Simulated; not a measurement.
## Two states of SrCoO3

```
CELL_PARAMETERS angstrom
3.83280 0.00000 0.00000
0.00000 3.83280 0.00000
0.00000 0.00000 7.66560
ATOMIC_POSITIONS crystal
Co 0.00000 0.00000 0.00000
Co 0.00000 0.00000 0.50000
O 0.50000 0.00000 0.00000
O 0.50000 0.00000 0.50000
O 0.00000 0.50000 0.00000
O 0.00000 0.50000 0.50000
O 0.00000 0.00000 0.25000
O 0.00000 0.00000 0.75000
Sr 0.50000 0.50000 0.25000
Sr 0.50000 0.50000 0.75000
```

Single point with PBE. Cutoff 420 eV, PAW datasets, 5×5×3 (shifted by 0.5, 0.5, 0.5 steps) k mesh, fermi-dirac filling (width 0.0137 eV).

State A: Co1 up, Co2 down (collinear spin). State B: Co1 down, Co2 down (collinear spin).

Problem. Compare the two self-consistent states.

Solution. State B is lower by 27.9 meV an atom at zero smearing.

```
state  free energy (meV/atom)  largest moment in a small sphere (μB)  net moment (μB/cell)  gap on mesh (eV)  pressure (GPa)  largest force (eV/Å)
    A                    27.9                                   1.88                  0.00             metal             0.5                  0.00
    B                     0.0                                   1.87                  5.25             metal            -0.2                  0.00
```

Origin: a known structure type with other elements, at an estimated volume, so it need not be a known compound. Caveats: semilocal functionals often miss the gap of such magnets; the k mesh is coarse if the cell is a metal.

Cost: of two timed runs behind this (inputs of 10 atoms), the shorter needed 40 s of wall time and the longer 2.2 min, on 2 threads (processor not recorded). The program was a development build.
